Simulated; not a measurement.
**What DFT gives for MgH4Br2O2**

```yaml
crystal:
  lattice:
    - [3.78948, 4.37398, 0.00000]
    - [3.78948, -4.37398, 0.00000]
    - [0.55572, 0.00000, -3.68320]
  atoms:
    - { symbol: Mg, position: [0.00000, 0.00000, 0.00000] }
    - { symbol: Br, position: [0.23723, 0.23723, 0.44120] }
    - { symbol: Br, position: [0.76277, 0.76277, 0.55880] }
    - { symbol: O, position: [0.23420, 0.76580, 0.00000] }
    - { symbol: O, position: [0.76580, 0.23420, 0.00000] }
    - { symbol: H, position: [0.40955, 0.80195, 0.97700] }
    - { symbol: H, position: [0.19805, 0.59045, 0.02300] }
    - { symbol: H, position: [0.59045, 0.19805, 0.02300] }
    - { symbol: H, position: [0.80195, 0.40955, 0.97700] }
```

Method: PBEsol, no spin polarisation; PAW, plane waves to 420 eV, 5×5×7 Γ-centred mesh, fermi-dirac occupations (width 0.1 eV), atoms fixed.

**Question.** Where is the largest force?

**Answer.** The largest is on O4 (and as large on other atoms): 0.90 eV/Å, components (0.00, 0.90, 0.00). It makes 52° with the line to a nearest neighbour, H6 at 1.00 Å.

**Question.** Is the cell too large or too small?

**Answer.** The pressure is 1.0 GPa (compression positive), so with the atoms held at these fractions the cell would first expand; the forces are large, so a full relaxation may end otherwise. The principal stresses -0.8, 0.9, 3.0 GPa differ, so its shape would change too.

**Question.** Is it stable against the elements?

**Answer.** -1.22 eV an atom against the elements' usual phases (free molecules for gases, crystals otherwise, with no correction for O₂ or N₂), so it is bound against them; other compounds may still compete. Relaxing would lower it.

**Question.** Which element gives electrons and which takes them?

**Answer.** Bader charges in e: Mg +1.70, H +0.59, Br -0.78, O -1.25. In the mean Mg gives up most and O takes most.

**Question.** Which orbitals make up the band edges?

**Answer.** Within 0.7 eV of the edges, the states project mainly on Br p (88 %) below the gap and on H s (39 %), Mg s (21 %) and O s (15 %) above it.

**Question.** Is there a gap, and of what kind?

**Answer.** The gap is 3.96 eV, indirect (the least direct gap found is 4.11 eV).

Origin: a known structure type with other elements, at an estimated volume, so it need not be a known compound.

Time and hardware: the run behind this (9 atoms in its input) took 2.4 min of wall time on one thread (processor not recorded). The program was a development build.
